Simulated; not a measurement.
# HfH2: what a guessed cell relaxes into

The task: take a trial cell of HfH2 to zero force and stress.

Program: an electronic-structure code. Level of theory: DFT PBE, scalar-relativistic, plane waves, PAW. These are calculated values, not measurements.

### 1 The system as given

It takes space group P6_3/mmc (No. 194, hexagonal). The conventional cell has a = 4.172 Å, b = 4.172 Å, c = 5.281 Å, α = 90.00°, β = 90.00°, γ = 120.00°. Hf (site symmetry -6m2) is surrounded by 11 H at 2.41 to 2.75 Å. H (site symmetry -3m) has 8 H at 2.64 to 2.75 Å and 6 Hf at 2.75 Å as nearest neighbours. H (site symmetry -6m2) is surrounded by 5 Hf at 2.41 to 2.64 Å.

Structure file:

```cif
data_structure
_symmetry_space_group_name_H-M 'P 1'
_symmetry_Int_Tables_number 1
_cell_length_a 4.1719
_cell_length_b 4.1719
_cell_length_c 5.2811
_cell_angle_alpha 90.000
_cell_angle_beta 90.000
_cell_angle_gamma 120.000
_cell_volume 79.60
loop_
_atom_site_label
_atom_site_type_symbol
_atom_site_fract_x
_atom_site_fract_y
_atom_site_fract_z
_atom_site_occupancy
Hf1 Hf 0.33333 0.66667 0.25000 1
Hf2 Hf 0.66667 0.33333 0.75000 1
H1 H 0.00000 0.00000 0.00000 1
H2 H 0.00000 0.00000 0.50000 1
H3 H 0.66667 0.33333 0.25000 1
H4 H 0.33333 0.66667 0.75000 1
```

The cell is invented: species swapped into a database cell of La2In (P6_3/mmc, No. 194), with H on the La sites and Hf on the In sites. Its size is a rough estimate.

### 2 Probe: one point on a coarse mesh

File input.yaml:

```yaml
crystal:
  lattice:
    - [4.17191715, 0.0, 0.0]
    - [-2.08595858, 3.61298624, 0.0]
    - [0.0, 0.0, 5.28107336]
  atoms:
    - { symbol: Hf, position: [0.33333333, 0.66666667, 0.25] }
    - { symbol: Hf, position: [0.66666667, 0.33333333, 0.75] }
    - { symbol: H, position: [0.0, 0.0, 0.0] }
    - { symbol: H, position: [0.0, 0.0, 0.5] }
    - { symbol: H, position: [0.66666667, 0.33333333, 0.25] }
    - { symbol: H, position: [0.33333333, 0.66666667, 0.75] }
basis:
  ecutwfc: 420
kpoints:
  mp_grid: { grid: [6, 6, 4] }
hamiltonian:
  xc: pbe
scf:
  occupations: { method: gaussian, width: 0.1 }
  lower_state_search: "off"
output:
  forces: true
  stress: true
  eigenvalues: true
```

Command:

```console
$ dft run input.yaml --threads 1 --pin off --max-ram 2048MiB --backend cpu --events-out ev --progress --plain --runs-dir out
```

The log of the run, shortened:

```text
Warning: RAYON_NUM_THREADS=1 ignored (pool sized by the plan → 1); use --threads N
[...]
Pseudopotentials: kind: paw
Pseudopotential: Hf, paw, valence charge 26, recommended cutoff 420 eV (normal), Hf.paw
Pseudopotential: H, paw, valence charge 1, recommended cutoff 420 eV (normal), H.paw
Functional definition: PBE
[...]
Crystal: 6 atoms, lattice volume = 79.602 Å³
Basis set: ecut = 420 eV, 1535 PW (Γ), exchange–correlation on 60×60×72 points (8 copies of the dense FFT grid, shifted against one another)
Bands: 34, of which v1, the nominal top of the filled ones, is band 28 counted from 1 (27 counted from 0)
Symmetry: 24 space group operations
Space group: P63/mmc (ITA 194), of the structure as read, at distance tolerance 4.3e-5 Å
k-points: 21 of 144
[...]
SCF iter   1: F=—  HF=-31503.432556 eV  |F-HF|=—  |Δ(HF+E_count)|=         —  Δρ=5.89e-3  dr2=3.11e-2  ethr=1.77e-3  ⟨swp⟩=3.7  Hψ=2201  notcnv=0
[...]
SCF iter   7: F=-31503.425641 eV  HF=-31503.425641 eV  |F-HF|=5.14e-9  |Δ(HF+E_count)|=   4.21e-7  Δρ=9.69e-6  dr2=8.43e-8  ethr=1.79e-10  ⟨swp⟩=5.6  Hψ=2944  notcnv=0
[...]
SCF converged after 7 iterations
Free energy (F): -31503.425641 eV
[...]
E sigma→0 (E₀):  -31503.409969 eV
Entropy (-TS):   -0.031345 eV (-5.224 meV/atom)
Fermi energy:    11.463277 eV
[...]
--- Forces (eV/Å), atoms counted from 1 ---
  atom   1  Hf    -0.00000000     0.00000000     0.00000000
  atom   2  Hf     0.00000000    -0.00000000     0.00000000
  atom   3  H      0.00000000     0.00000000     0.00000000
  atom   4  H      0.00000000    -0.00000000     0.00000000
  atom   5  H     -0.00000000     0.00000000     0.00000000
  atom   6  H     -0.00000000    -0.00000000     0.00000000
[...]
--- Stress (GPa, compression-positive) ---
      -26.412566       0.000000       0.000000
        0.000000     -26.412566       0.000000
        0.000000       0.000000     -23.662895
  P = ⅓ Tr σ = -25.4960 GPa (-254.960 kbar)
--- Band table (eV; the first three rows and the last of 21) ---
[...]
```

Run time: 3 s. Hardware: 1 thread of Arm Neoverse V2, shared host; peak memory 0.4 GiB.

From the probe: pressure -25.5 GPa, largest force 0.00 eV/Å, gap on this mesh none (metal). A guess like this is first relaxed loosely on the coarse mesh.

### 3 Coarse relaxation

Changes to input.yaml since step 2:

```diff
@@ -25 +25,6 @@
   eigenvalues: true
+relax:
+  adjacent_minimum: "off"
+  f_tol: 0.04
+  max_steps: 70
+  cell: { stress_tol: 0.4 }
```

Command:

```console
$ dft run input.yaml --threads 1 --pin off --max-ram 2048MiB --backend cpu --events-out ev --progress --plain --runs-dir out
```

The log of the run:

```text
Warning: RAYON_NUM_THREADS=1 ignored (pool sized by the plan → 1); use --threads N
Engine: dft, aarch64-unknown-linux-gnu
[... 4 set-up lines as earlier in the session ...]
  parameter kappa = 0.804
  parameter beta = 0.06672455060314922
  exchange = pbe_x(kappa = kappa, mu = beta*pi^2/3)
  correlation = pbe_c(beta = beta)
Crystal: 6 atoms, lattice volume = 79.602 Å³
Basis set: ecut = 420 eV, 1535 PW (Γ), exchange–correlation on 60×60×72 points (8 copies of the dense FFT grid, shifted against one another)
Bands: 34, of which v1, the nominal top of the filled ones, is band 28 counted from 1 (27 counted from 0)
[... 2 set-up lines as earlier in the session ...]
k-points: 21 of 144
Non-local potential: Hf, projectors of the file, l = 0: 3, l = 1: 2, l = 2: 2, l = 3: 3
Non-local potential: H, projectors of the file, l = 0: 2, l = 1: 1
PAW form: soft (Blöchl's): semilocal exchange-correlation on the pseudo side does not see the compensation charge
PAW one-centre angular grid: Hf, 590 points (default); XC on 64 Gauss nodes
PAW one-centre angular grid: H, 110 points (default); XC on 64 Gauss nodes
Initial density: superposition of atomic densities (neutral atoms: chi_scale 0, normalization atom), corrected by the library's trained network
Initial wavefunctions: pseudopotential atomic-orbital guess
Functional: x = pbe(κ = 0.804, μ = 0.2195149727645171), c = pbe(β = 0.06672455060314922)
SCF iter   1: F=—  HF=-31503.432557 eV  |F-HF|=—  |Δ(HF+E_count)|=         —  Δρ=5.89e-3  dr2=3.11e-2  ethr=1.77e-3  ⟨swp⟩=3.7  Hψ=2201  notcnv=0
preconditioner: auto → Kerker (q_TF=auto, 2.573 Å⁻¹)  [metal: Δε(μ)=0.037 eV  Ē_g=12.018 eV  σ=0.100 eV  W_gap=0.20  n_scr=22 (ndim 8)  ℏωp=26.3 eV  f_vac=0.000  D(μ)=6.38/eV (n_scr^D=72)]
SCF iter   2: F=—  HF=-31503.427526 eV  |F-HF|=—  |Δ(HF+E_count)|=   5.03e-3  Δρ=3.18e-3  dr2=9.46e-3  ethr=5.55e-5  ⟨swp⟩=1.1  Hψ=884  notcnv=0
SCF iter   3: F=—  HF=-31503.425593 eV  |F-HF|=—  |Δ(HF+E_count)|=   1.93e-3  Δρ=5.35e-4  dr2=1.21e-4  ethr=1.69e-5  ⟨swp⟩=2.0  Hψ=835  notcnv=0
SCF iter   4: F=—  HF=-31503.425609 eV  |F-HF|=—  |Δ(HF+E_count)|=   1.66e-5  Δρ=4.16e-4  dr2=8.18e-5  ethr=2.16e-7  ⟨swp⟩=2.0  Hψ=1304  notcnv=0
SCF iter   5: F=—  HF=-31503.425636 eV  |F-HF|=—  |Δ(HF+E_count)|=   2.66e-5  Δρ=1.36e-4  dr2=9.76e-6  ethr=1.46e-7  ⟨swp⟩=2.0  Hψ=1165  notcnv=0
SCF iter   6: F=—  HF=-31503.425641 eV  |F-HF|=—  |Δ(HF+E_count)|=   4.99e-6  Δρ=5.46e-5  dr2=1.85e-6  ethr=1.74e-8  ⟨swp⟩=2.1  Hψ=1145  notcnv=0
SCF iter   7: F=-31503.425641 eV  HF=-31503.425641 eV  |F-HF|=5.51e-9  |Δ(HF+E_count)|=   4.24e-7  Δρ=9.75e-6  dr2=8.53e-8  ethr=1.79e-10  ⟨swp⟩=5.6  Hψ=2945  notcnv=0
SCF 1 converged in 7 iterations: F = -31503.425641 eV  dr2 = 8.53e-8
relax step   1: F+E_penalty+E_count = -31503.42564110 eV  Δ(F+E_penalty+E_count) = +0.000e0 eV  max|allowed force component| = 1.855e-17 eV/Å  Δτ_max = 0.0000 Å  P = -25.496 GPa  Ω = 79.602 Å³  (7 SCF iters, dr2 threshold 1.00e-7 eV, accepted)
Crystal: 6 atoms, lattice volume = 68.859 Å³
Basis set: ecut = 420 eV, 1397 PW (Γ), exchange–correlation on 60×60×72 points (8 copies of the dense FFT grid, shifted against one another)
Initial density: handed on by an earlier stage of this run
Initial wavefunctions: those handed on with the density
iter 1 solved again at ethr=6.59e-5 eV; its pass at ethr=3.10e-3 eV (dr2=3.69e-2 eV) is discarded
SCF iter   1: F=—  HF=-31505.086939 eV  |F-HF|=—  |Δ(HF+E_count)|=         —  Δρ=8.82e-3  dr2=3.97e-2  ethr=6.59e-5  ⟨swp⟩=1.1  Hψ=3430  notcnv=0
preconditioner: auto → Kerker (q_TF=auto, 2.636 Å⁻¹)  [metal: Δε(μ)=0.051 eV  Ē_g=16.939 eV  σ=0.100 eV  W_gap=0.27  n_scr=22 (ndim 8)  ℏωp=32.3 eV  f_vac=0.000  D(μ)=5.78/eV (n_scr^D=72)]
SCF iter   2: F=—  HF=-31505.077790 eV  |F-HF|=—  |Δ(HF+E_count)|=   9.15e-3  Δρ=4.41e-3  dr2=1.21e-2  ethr=6.59e-5  ⟨swp⟩=2.9  Hψ=1365  notcnv=0
SCF iter   3: F=—  HF=-31505.075672 eV  |F-HF|=—  |Δ(HF+E_count)|=   2.12e-3  Δρ=1.59e-3  dr2=2.05e-3  ethr=2.16e-5  ⟨swp⟩=2.0  Hψ=1080  notcnv=0
SCF iter   4: F=—  HF=-31505.074487 eV  |F-HF|=—  |Δ(HF+E_count)|=   1.18e-3  Δρ=8.62e-4  dr2=6.63e-4  ethr=3.65e-6  ⟨swp⟩=2.0  Hψ=1311  notcnv=0
SCF iter   5: F=—  HF=-31505.074413 eV  |F-HF|=—  |Δ(HF+E_count)|=   7.43e-5  Δρ=1.63e-4  dr2=1.57e-5  ethr=1.18e-6  ⟨swp⟩=2.0  Hψ=819  notcnv=0
SCF iter   6: F=—  HF=-31505.074459 eV  |F-HF|=—  |Δ(HF+E_count)|=   4.59e-5  Δρ=6.39e-5  dr2=3.08e-6  ethr=2.80e-8  ⟨swp⟩=2.0  Hψ=1274  notcnv=0
SCF iter   7: F=-31505.074458 eV  HF=-31505.074458 eV  |F-HF|=1.83e-8  |Δ(HF+E_count)|=   8.54e-7  Δρ=1.33e-5  dr2=8.79e-8  ethr=1.07e-9  ⟨swp⟩=3.0  Hψ=3110  notcnv=0
SCF 2 converged in 7 iterations: F = -31505.074458 eV  dr2 = 8.79e-8
relax step   2: F+E_penalty+E_count = -31505.07445784 eV  Δ(F+E_penalty+E_count) = -1.649e0 eV  max|allowed force component| = 2.200e-17 eV/Å  Δτ_max = 0.0000 Å  P = -22.627 GPa  Ω = 68.859 Å³  energy of the carried Pulay correction = +7.099e-3 eV  (7 SCF iters, dr2 threshold 6.00e-7 eV, accepted)
Crystal: 6 atoms, lattice volume = 59.621 Å³
Basis set: ecut = 420 eV, 1169 PW (Γ), exchange–correlation on 60×60×72 points (8 copies of the dense FFT grid, shifted against one another)
iter 1 solved again at ethr=8.21e-5 eV; its pass at ethr=3.10e-3 eV (dr2=4.60e-2 eV) is discarded
SCF iter   1: F=—  HF=-31506.242988 eV  |F-HF|=—  |Δ(HF+E_count)|=         —  Δρ=1.04e-2  dr2=4.82e-2  ethr=8.21e-5  ⟨swp⟩=1.0  Hψ=3446  notcnv=0
preconditioner: auto → Kerker (q_TF=auto, 2.700 Å⁻¹)  [metal: Δε(μ)=0.046 eV  Ē_g=17.089 eV  σ=0.100 eV  W_gap=0.25  n_scr=22 (ndim 8)  ℏωp=34.7 eV  f_vac=0.000  D(μ)=4.49/eV (n_scr^D=52)]
SCF iter   2: F=—  HF=-31506.230941 eV  |F-HF|=—  |Δ(HF+E_count)|=   1.20e-2  Δρ=5.20e-3  dr2=1.40e-2  ethr=8.21e-5  ⟨swp⟩=3.0  Hψ=1346  notcnv=0
SCF iter   3: F=—  HF=-31506.227913 eV  |F-HF|=—  |Δ(HF+E_count)|=   3.03e-3  Δρ=1.88e-3  dr2=2.27e-3  ethr=2.51e-5  ⟨swp⟩=2.0  Hψ=1086  notcnv=0
SCF iter   4: F=—  HF=-31506.226445 eV  |F-HF|=—  |Δ(HF+E_count)|=   1.47e-3  Δρ=9.55e-4  dr2=6.14e-4  ethr=4.06e-6  ⟨swp⟩=2.0  Hψ=1309  notcnv=0
SCF iter   5: F=—  HF=-31506.226379 eV  |F-HF|=—  |Δ(HF+E_count)|=   6.67e-5  Δρ=2.04e-4  dr2=1.81e-5  ethr=1.10e-6  ⟨swp⟩=2.0  Hψ=833  notcnv=0
SCF iter   6: F=—  HF=-31506.226383 eV  |F-HF|=—  |Δ(HF+E_count)|=   4.91e-6  Δρ=7.26e-5  dr2=3.96e-6  ethr=3.24e-8  ⟨swp⟩=2.0  Hψ=1272  notcnv=0
SCF iter   7: F=-31506.226382 eV  HF=-31506.226382 eV  |F-HF|=2.83e-9  |Δ(HF+E_count)|=   1.88e-6  Δρ=1.40e-5  dr2=1.05e-7  ethr=1.07e-9  ⟨swp⟩=3.0  Hψ=3138  notcnv=0
SCF 3 converged in 7 iterations: F = -31506.226382 eV  dr2 = 1.05e-7
relax step   3: F+E_penalty+E_count = -31506.22638154 eV  Δ(F+E_penalty+E_count) = -1.152e0 eV  max|allowed force component| = 3.147e-17 eV/Å  Δτ_max = 0.0000 Å  P = -15.226 GPa  Ω = 59.621 Å³  energy of the carried Pulay correction = +1.406e-2 eV  (7 SCF iters, dr2 threshold 6.00e-7 eV, accepted)
[... from here on, the SCF cycles and remarks between the steps are left out ...]
relax step   4: F+E_penalty+E_count = -31506.72956219 eV  Δ(F+E_penalty+E_count) = -5.032e-1 eV  max|allowed force component| = 2.005e-17 eV/Å  Δτ_max = 0.0000 Å  P = -2.931 GPa  Ω = 52.422 Å³  energy of the carried Pulay correction = +2.009e-2 eV  (7 SCF iters, dr2 threshold 6.00e-7 eV, accepted)
relax step   5: F+E_penalty+E_count = -31506.76385213 eV  Δ(F+E_penalty+E_count) = -3.429e-2 eV  max|allowed force component| = 6.862e-17 eV/Å  Δτ_max = 0.0000 Å  P = +2.161 GPa  Ω = 50.566 Å³  energy of the carried Pulay correction = +2.164e-2 eV  (7 SCF iters, dr2 threshold 6.00e-7 eV, accepted)
relax step   6: F+E_penalty+E_count = -31506.78069391 eV  Δ(F+E_penalty+E_count) = -1.684e-2 eV  max|allowed force component| = 3.156e-17 eV/Å  Δτ_max = 0.0000 Å  P = +0.066 GPa  Ω = 51.460 Å³  energy of the carried Pulay correction = +2.075e-2 eV  (7 SCF iters, dr2 threshold 6.00e-7 eV, accepted)
relax step   7: F+E_penalty+E_count = -31506.88813876 eV  Δ(F+E_penalty+E_count) = -1.074e-1 eV  max|allowed force component| = 1.295e-16 eV/Å  Δτ_max = 0.0000 Å  P = +1.701 GPa  Ω = 51.162 Å³  energy of the carried Pulay correction = +2.088e-2 eV  (6 SCF iters, dr2 threshold 6.00e-7 eV, accepted)
relax step   8: F+E_penalty+E_count = -31507.07799009 eV  Δ(F+E_penalty+E_count) = -1.899e-1 eV  max|allowed force component| = 3.706e-17 eV/Å  Δτ_max = 0.0000 Å  P = +3.308 GPa  Ω = 51.035 Å³  energy of the carried Pulay correction = +2.076e-2 eV  (7 SCF iters, dr2 threshold 6.00e-7 eV, accepted)
relax step   9: F+E_penalty+E_count = -31507.13354961 eV  Δ(F+E_penalty+E_count) = -5.556e-2 eV  max|allowed force component| = 7.401e-17 eV/Å  Δτ_max = 0.0000 Å  P = +1.288 GPa  Ω = 52.237 Å³  energy of the carried Pulay correction = +1.950e-2 eV  (7 SCF iters, dr2 threshold 6.00e-7 eV, accepted)
relax step  10: F+E_penalty+E_count = -31507.13513792 eV  Δ(F+E_penalty+E_count) = -1.588e-3 eV  max|allowed force component| = 7.247e-17 eV/Å  Δτ_max = 0.0000 Å  P = -0.085 GPa  Ω = 52.797 Å³  energy of the carried Pulay correction = +1.898e-2 eV  (5 SCF iters, dr2 threshold 6.00e-7 eV, accepted)
Basis set: ecut = 420 eV, 1051 PW (Γ), exchange–correlation on 48×48×80 points (8 copies of the dense FFT grid, shifted against one another)
Initial wavefunctions: pseudopotential atomic-orbital guess (no wavefunctions were taken with the density)
iter 1 solved again at ethr=3.44e-8 eV; its pass at ethr=3.10e-3 eV (dr2=1.93e-5 eV) is discarded
SCF iter   1: F=—  HF=-31507.128384 eV  |F-HF|=—  |Δ(HF+E_count)|=         —  Δρ=5.80e-4  dr2=1.55e-5  ethr=3.44e-8  ⟨swp⟩=3.4  Hψ=4458  notcnv=0
preconditioner: auto → Resta (q_TF=auto, 2.755 Å⁻¹)  ε∞=5.4  [insulator: Δε(μ)=0.155 eV  Ē_g=17.600 eV  σ=0.100 eV  W_gap=0.63  n_scr=22 (ndim 8)  ℏωp=36.9 eV  f_vac=0.000  D(μ)=1.85/eV (n_scr^D=22)  ε∞_Penn≈5.4]
SCF iter   2: F=—  HF=-31507.128497 eV  |F-HF|=—  |Δ(HF+E_count)|=   1.13e-4  Δρ=3.26e-4  dr2=8.80e-6  ethr=2.77e-8  ⟨swp⟩=2.2  Hψ=1331  notcnv=0
SCF iter   3: F=—  HF=-31507.128526 eV  |F-HF|=—  |Δ(HF+E_count)|=   2.91e-5  Δρ=1.80e-4  dr2=1.90e-6  ethr=1.57e-8  ⟨swp⟩=2.0  Hψ=1174  notcnv=0
SCF iter   4: F=—  HF=-31507.128538 eV  |F-HF|=—  |Δ(HF+E_count)|=   1.19e-5  Δρ=7.60e-5  dr2=3.16e-7  ethr=3.39e-9  ⟨swp⟩=3.0  Hψ=1320  notcnv=0
SCF iter   5: F=—  HF=-31507.128540 eV  |F-HF|=—  |Δ(HF+E_count)|=   2.09e-6  Δρ=1.87e-5  dr2=2.10e-8  ethr=5.65e-10  ⟨swp⟩=3.0  Hψ=1297  notcnv=0
SCF iter   6: F=-31507.128540 eV  HF=-31507.128540 eV  |F-HF|=2.20e-9  |Δ(HF+E_count)|=   1.31e-7  Δρ=2.46e-6  dr2=3.72e-10  ethr=6.86e-12  ⟨swp⟩=4.0  Hψ=3243  notcnv=0
SCF 11 converged in 6 iterations: F = -31507.128540 eV  dr2 = 3.72e-10
relax step  11: F+E_penalty+E_count = -31507.12853980 eV  Δ(F+E_penalty+E_count) = +6.598e-3 eV  max|allowed force component| = 7.238e-17 eV/Å  Δτ_max = 0.0000 Å  P = -0.160 GPa  Ω = 52.797 Å³  stress off target by 1.99e-1 GPa  SCF on the basis re-selected at this cell (its energy is not comparable with the rows above)  (6 SCF iters)
basis re-selected at this cell: Δ(F+E_penalty+E_count) = +6.598e-3 eV, ΔP = -0.075 GPa vs the last step (what re-selecting the basis moved, of the pressure what is left beyond the Pulay correction that the steps carried, after the strain that the cell walked since its last selection, with what the two solves' SCF thresholds leave and, on support functions, any second-order correction that the steps lacked; it is no measure of the basis error at this ecutwfc). The dense FFT grid was sized anew with the basis: this SCF ran on 24×24×40 points, the steps before it on 30×30×36, so part of this shift can come from that change (see relax.cell in the input reference). This SCF's stress stands 1.99e-1 GPa from its target on what of the cell is left free (relax.cell.stress_tol is 4.00e-1 GPa) and its largest allowed force component is 7.24e-17 eV/Å (relax.f_tol is 4.00e-2 eV/Å): within both
SCF converged after 6 iterations
Free energy (F): -31507.128540 eV
Harris-Foulkes:  -31507.128540 eV  (|F-HF|=2.20e-9)
Internal energy: -31507.119294 eV  (E = F + TS)
E sigma→0 (E₀):  -31507.123917 eV
Entropy (-TS):   -0.009245 eV (-1.541 meV/atom)
Fermi energy:    18.153688 eV
--- Per-component energies (eV) ---
  E_band       = 0.528333
  E_kinetic    = 904.053655
  E_local      = -10667.152063  (includes V_loc(G=0)·N_el)
  E_nonlocal   = -2483.946670
  E_hartree    = 4990.127755
  E_xc         = -637.027695
  E_vxc        = -580.767991  (∫ρ·V_xc dr)
  E_paw        = -13855.303775  (= ΣΔE_a)
  E_vpaw       = 2848.089415  (= ΣTr[D̂ρ^β])
  E_aug_tail   = -0.004840  (compensation charges beyond the density's cutoff)
  E_ewald      = -9757.865662
  E_smearing   = -0.009245  (= −TS)
  E_closure    = 0.000000  (closes the sum)
  Σ components = -31507.128540   (vs F -31507.128540, Δ=0.00e0)
--- Forces (eV/Å), atoms counted from 1 ---
  atom   1  Hf     0.00000000    -0.00000000    -0.00000000
  atom   2  Hf    -0.00000000     0.00000000     0.00000000
  atom   3  H      0.00000000     0.00000000     0.00000000
  atom   4  H      0.00000000    -0.00000000     0.00000000
  atom   5  H      0.00000000    -0.00000000    -0.00000000
  atom   6  H     -0.00000000     0.00000000     0.00000000
  max |Σ_I F_I| component: 9.83e-18 eV/Å
--- Stress (GPa, compression-positive) ---
       -0.199138       0.000000       0.000000
        0.000000      -0.199138       0.000000
        0.000000       0.000000      -0.081893
  P = ⅓ Tr σ = -0.1601 GPa (-1.601 kbar)
--- Band table (eV; the first three rows and the last of 21) ---
  k-point 0: bands = ["-44.0797", "-44.0549", "-12.9827", "-12.6122", "-12.6122", "-12.5605", "-12.5605", "-12.5284", "5.8643", "5.8760", "5.9651", "5.9651", "5.9685", "5.9734", "5.9734", "5.9903", "5.9903", "5.9938", "6.0035", "6.0048", "6.0101", "6.0101", "7.0921", "9.9973", "12.8273", "15.9566", "18.2084", "18.2084", "18.8603", "18.8603", "19.7510", "20.4964", "20.4964", "22.1780"]
  k-point 1: bands = ["-44.0761", "-44.0585", "-12.9188", "-12.6046", "-12.6046", "-12.5977", "-12.5681", "-12.5681", "5.8671", "5.8743", "5.9631", "5.9631", "5.9695", "5.9695", "5.9731", "5.9910", "5.9966", "5.9966", "6.0037", "6.0046", "6.0101", "6.0101", "7.4307", "9.4225", "13.3009", "15.4240", "18.1839", "18.1839", "18.6394", "18.6394", "20.0944", "20.9284", "20.9284", "22.2016"]
  k-point 2: bands = ["-44.0673", "-44.0673", "-12.7609", "-12.7609", "-12.5864", "-12.5864", "-12.5864", "-12.5864", "5.8709", "5.8709", "5.9637", "5.9637", "5.9637", "5.9637", "5.9829", "5.9829", "6.0041", "6.0041", "6.0061", "6.0061", "6.0061", "6.0061", "8.3303", "8.3303", "14.3199", "14.3199", "18.3038", "18.3038", "18.3038", "18.3038", "21.1633", "21.1633", "21.7684", "21.7684"]
  k-point 20: bands = ["-44.0366", "-44.0366", "-13.0182", "-13.0182", "-12.9074", "-12.9074", "-12.6317", "-12.6317", "5.9479", "5.9479", "5.9679", "5.9679", "5.9710", "5.9710", "5.9758", "5.9758", "5.9805", "5.9805", "5.9815", "5.9815", "6.0048", "6.0048", "12.1955", "12.1955", "12.2685", "12.2685", "15.7560", "15.7560", "19.3087", "19.3087", "21.8346", "21.8346", "24.2303", "24.2303"]
--- Relaxed structure (10 steps of the walk, 10 accepted, 1 SCFs on fresh bases) ---
  F+E_penalty+E_count = -31507.12853980 eV   max|allowed force component| = 7.238e-17 eV/Å   (the final SCF, on the basis selected at the relaxed cell)
  cell:  # Å, volume = 52.7971 Å³
    - [3.2944247675225924, 2.279571964712155e-9, 0.0]
    - [-1.6472123857354632, 2.8530555383914225, 0.0]
    - [0.0, 0.0, 5.617201585366721]
  atoms:
    - { symbol: Hf, position: [0.3333333333333333, 0.6666666666666665, 0.25000000000000006] }
    - { symbol: Hf, position: [0.6666666666666669, 0.3333333333333333, 0.7500000000000001] }
    - { symbol: H, position: [1.2573157366359491e-34, -1.3516157902791162e-34, -1.5828356035525154e-37] }
    - { symbol: H, position: [2.32744578829263e-34, -1.115626728302917e-34, 0.5000000000000001] }
    - { symbol: H, position: [0.6666666666666669, 0.3333333333333333, 0.25000000000000006] }
    - { symbol: H, position: [0.3333333333333333, 0.6666666666666665, 0.7500000000000001] }
```

It took 40 s on 1 thread of Arm Neoverse V2, shared host; peak memory 0.42 GiB.

Relaxation path:

```csv
step,energy from step 1 (eV/cell),largest force component (eV/Å),pressure (GPa),volume (Å³)
1,0.0000,0.0000,-25.50,79.60
2,-1.6488,0.0000,-22.63,68.86
3,-2.8007,0.0000,-15.23,59.62
4,-3.3039,0.0000,-2.93,52.42
5,-3.3382,0.0000,2.16,50.57
6,-3.3551,0.0000,0.07,51.46
7,-3.4625,0.0000,1.70,51.16
8,-3.6523,0.0000,3.31,51.03
9,-3.7079,0.0000,1.29,52.24
10,-3.7095,0.0000,-0.09,52.80
11,-3.7029,0.0000,-0.16,52.80
```

Step 1 is the start. Step 11 repeats the geometry before it on a plane-wave basis chosen anew for that cell, so its energy need not be comparable with the rows above.

|  | before | after | change |
| --- | --- | --- | --- |
| a (Å) | 4.172 | 3.294 | -21.0 % |
| b (Å) | 4.172 | 3.294 | -21.0 % |
| c (Å) | 5.281 | 5.617 | +6.4 % |
| volume (Å³/atom) | 13.27 | 8.80 | -33.7 % |
| shortest distance (Å) | 2.409 | 1.902 | -21.0 % |
| space group (0.01 Å) | P6_3/mmc | P6_3/mmc | same |

The run keeps the 24 symmetry operations of the start, so it could not have lowered the symmetry.

(Part 1 of 2 ends here.)
